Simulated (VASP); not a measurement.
# C: convergence, relaxation with set parts of the cell free

C, sheet, 2 atoms in the cell. PBE, constrained relaxation; PAW potentials C (PBE set). VASP 6.6.1.

Wanted: in-plane lengths a, b within 0.2 %.

The series start from Vacuum (Å): 12; Cutoff ENCUT (eV): 550; k mesh: 8 × 8 × 1; EDIFFG: -0.01. Each series keeps the choices made before it, and each single choice may use up half of a tolerance. Times cover all steps of a run.

## Vacuum (Å)

| Vacuum (Å) | In-plane lengths a, b, largest deviation against the largest value | Time (s) |
|---|---|---|
| 8 | 0.0012 % | 40 |
| 12 | 0.00041 % | 78 |
| 16 | 0.00041 % | 101 |
| 20 (reference) | 0 % | 123 |

Chosen: 8, the loosest value from which every tighter one stays within half of the tolerance.

## Cutoff ENCUT (eV)

| Cutoff ENCUT (eV) | In-plane lengths a, b, largest deviation against the largest value | Time (s) |
|---|---|---|
| 350 | 0.4 % | 24 |
| 400 | 0.11 % | 28 |
| 450 | 0.045 % | 28 |
| 500 | 0.061 % | 31 |
| 550 | 0.034 % | 40 |
| 600 | 0.0093 % | 32 |
| 700 (reference) | 0 % | 44 |

Chosen: 450.

## k mesh

| k mesh | In-plane lengths a, b, largest deviation against the largest value | Time (s) |
|---|---|---|
| 4 × 4 × 1 | 0.081 % | 16 |
| 6 × 6 × 1 | 0.44 % | 18 |
| 8 × 8 × 1 | 0.017 % | 28 |
| 10 × 10 × 1 | 0.0053 % | 36 |
| 14 × 14 × 1 (reference) | 0 % | 58 |

Chosen: 8 × 8 × 1.

## EDIFFG

| EDIFFG | In-plane lengths a, b, largest deviation against the largest value | Time (s) |
|---|---|---|
| -0.05 | 0.11 % | 20 |
| -0.02 | 0.032 % | 23 |
| -0.01 | 0.015 % | 28 |
| -0.005 (reference) | 0 % | 26 |

Chosen: -0.02.

## All choices together

| Input | In-plane lengths a, b, largest deviation against the largest value | Time (s) |
|---|---|---|
| cell relaxed without constraints, so the vacuum is free to shrink (naive) | 0.046 % | 226 |
| chosen settings | 0.065 % | 23 |
| reference settings throughout | 0 % | 332 |

The tolerance is met.

Values of the reference run: In-plane lengths a, b: 2.466, 2.466 Å.

## The input

INCAR.step1:
```
SYSTEM = C
PREC = Accurate
ENCUT = 450
EDIFF = 1E-7
ISMEAR = 1
SIGMA = 0.1
LREAL = .FALSE.
LASPH = .TRUE.
NELM = 100
ALGO = Normal
LWAVE = .FALSE.
LCHARG = .FALSE.
IBRION = 2
NSW = 50
ISIF = 3
EDIFFG = -0.02
POTIM = 0.5
LATTICE_CONSTRAINTS = .TRUE. .TRUE. .FALSE.
ISYM = 0
KPAR = 2
```

INCAR.step3:
```
SYSTEM = C
PREC = Accurate
ENCUT = 450
EDIFF = 1E-7
ISMEAR = 1
SIGMA = 0.1
LREAL = .FALSE.
LASPH = .TRUE.
NELM = 100
ALGO = Normal
LWAVE = .FALSE.
LCHARG = .FALSE.
NSW = 0
ISIF = 2
ISYM = 0
KPAR = 2
```

KPOINTS:
```
Automatic mesh
0
Gamma
  8 8 1
  0 0 0
```

POSCAR.step1:
```
C
1.0
    2.5102200000      0.0000000000      0.0000000000
    1.2551100000      2.1739150000      0.0000000000
    0.0000000000      0.0000000000      8.0026880000
C
2
Direct
    0.0079630000      0.9995460000      0.4998320600
    0.3253710000      0.3337870000      0.5001679400
```

POSCAR.step3:
```
C
1.0
    2.4672073114      0.0006375641      0.0000000000
    1.2341536859      2.1371925123      0.0000000000
    0.0000000000      0.0000000000      8.0026880000
C
2
Direct
    0.0000527629      0.9999139529      0.4999764808
    0.3332812371      0.3334190471      0.5000235192
```

Commands (each step's output is kept before the next begins):
```
cat potpaw_PBE.64/C/POTCAR > POTCAR
cp INCAR.step1 INCAR
cp POSCAR.step1 POSCAR
mpirun -np 4 vasp_std > vasp.out
cp CONTCAR POSCAR
mpirun -np 4 vasp_std > vasp.out
# POSCAR: the CONTCAR of the step before
cp INCAR.step3 INCAR
cp POSCAR.step3 POSCAR
mpirun -np 4 vasp_std > vasp.out
```

The naive input happens to agree within the tolerance here, in 226 s.

The chosen input took VASP 6.6.1 23 s on 4 cores (Intel Xeon Platinum 8488C (Sapphire Rapids)), a shared host.
